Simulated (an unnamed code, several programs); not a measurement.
MgGeP₂, ordered on the zincblende lattice (P-4m2) with 8 atoms a cell, relaxed with r2SCAN in the unnamed code (plane waves, PAW): space group P-4m2 (No. 115), tetragonal; conventional cell a = 3.908 Å, c = 11.678 Å, 22.30 Å³ an atom. Mg has 4 P at 2.46–2.58 Å; P has 4 Mg at 2.46 Å; P has 2 Ge at 2.33 Å and 2 Mg at 2.58 Å; Ge has 4 P at 2.33–2.39 Å; P has 4 Ge at 2.39 Å. The cell was then scaled with its shape and fractional coordinates held, which makes it stiffer than a relaxed compression. Computed, not measured; no magnetism was allowed, and whether the structure is a known phase isn't checked.

```csv
V (Å³/atom),E (meV/atom)
20.960,18.14
22.298,0.00
22.967,3.67
23.636,13.93
```

**Question.** Pass a cubic E = c₀ + c₁u + c₂u² + c₃u³, with u = V − 22.465 Å³, through these points.

**Answer.** c₀ = 0.22, c₁ = +2.774, c₂ = 8.559, c₃ = -0.7946 (meV and Å³).

**Question.** Where is the minimum, and what bulk modulus follows?

**Answer.** dE/du = 0 at u = -0.159, so V₀ = 22.31 Å³. B = V₀ d²E/dV² = 22.31 × (2c₂ + 6c₃u) = 22.31 × 17.874 = 399 meV/Å³, and 1 meV/Å³ is 0.16022 GPa: 64 GPa. A third-order Birch-Murnaghan fit to all five points gives 22.30 Å³ and 63 GPa.

**Question.** Predict the energy and the pressure at the withheld volume, 21.629 Å³.

**Answer.** With u = -0.836: E ≈ 4.35 meV and P = −dE/dV ≈ +2.12 GPa. The run gives 4.23 meV and, from its stress, +2.10 GPa.

Cost: 5 of the runs behind this (r2SCAN single point; inputs of 8 atoms) took 14 to 17 s of wall time each (median 16 s), on 2 threads of Arm Neoverse V1. Launch command: `dft run input.yaml --threads 2 --pin off --max-ram 3686MiB --backend cpu --events-out ev --progress --plain --runs-dir out`. The hosts were shared with other jobs. The unnamed code was a development build.
